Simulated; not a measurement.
Computed with DFT PBE, scalar-relativistic, plane waves, PAW. Settings: cutoff 420 eV, Γ-centred meshes spaced at most about 0.3 Å⁻¹ (2π included), Gaussian smearing. No spin polarisation.

These are static total energies at zero pressure.

Two forms of AlB5N6 were relaxed alike.

1.

```yaml
crystal:
  lattice:
    - [2.64788, 0.00000, 0.00000]
    - [-1.32394, 2.29313, 0.00000]
    - [0.00000, 0.00000, 27.05238]
  atoms:
    - { symbol: Al, position: [0.00000, 0.00000, 0.00000] }
    - { symbol: B, position: [0.33333, 0.66667, 0.83159] }
    - { symbol: B, position: [0.33333, 0.66667, 0.16841] }
    - { symbol: B, position: [0.33333, 0.66667, 0.50000] }
    - { symbol: B, position: [0.00000, 0.00000, 0.66574] }
    - { symbol: B, position: [0.00000, 0.00000, 0.33426] }
    - { symbol: N, position: [0.66667, 0.33333, 0.83158] }
    - { symbol: N, position: [0.66667, 0.33333, 0.16842] }
    - { symbol: N, position: [0.66667, 0.33333, 0.50000] }
    - { symbol: N, position: [0.66667, 0.33333, 0.66574] }
    - { symbol: N, position: [0.66667, 0.33333, 0.00000] }
    - { symbol: N, position: [0.66667, 0.33333, 0.33426] }
```

2.

```yaml
crystal:
  lattice:
    - [2.64846, 0.00000, 0.00000]
    - [-1.32423, 2.29363, 0.00000]
    - [0.00000, 0.00000, 23.84475]
  atoms:
    - { symbol: Al, position: [0.00000, 0.00000, 0.00000] }
    - { symbol: B, position: [0.00000, 0.00000, 0.67231] }
    - { symbol: B, position: [0.00000, 0.00000, 0.32770] }
    - { symbol: B, position: [0.33333, 0.66667, 0.84520] }
    - { symbol: B, position: [0.33333, 0.66667, 0.15480] }
    - { symbol: B, position: [0.33333, 0.66667, 0.50000] }
    - { symbol: N, position: [0.00000, 0.00000, 0.84511] }
    - { symbol: N, position: [0.00000, 0.00000, 0.15488] }
    - { symbol: N, position: [0.00000, 0.00000, 0.50000] }
    - { symbol: N, position: [0.33333, 0.66667, 0.67231] }
    - { symbol: N, position: [0.33333, 0.66667, 0.00000] }
    - { symbol: N, position: [0.33333, 0.66667, 0.32770] }
```

Problem. Which form is favoured at zero pressure, and by what margin per atom?

Solution. They are level within the accuracy (1 meV/atom apart, with cell 2 the lower in these runs). Cell 1 has space group P-6m2 (No. 187), 13.7 Å³/atom and a gap of 3.28 eV on its mesh; cell 2 has space group P-6m2 (No. 187), 12.1 Å³/atom and a gap of 3.44 eV. Counting N atoms around Al and B (those within 1.25 times the shortest such distance or 1.15 times the sum of covalent radii), cell 1 and cell 2 both have Al 3, B 3. Both come from invented guesses.

No dispersion correction is applied, so the spacing and binding between layers, chains or molecules are poorly described (P-6m2 at 13.7 Å³/atom, P-6m2 at 12.1 Å³/atom), and this can change margins and order among such cells. Kohn–Sham gaps at this level usually fall short of measured ones. Cells relaxed within their symmetry can be saddle points.
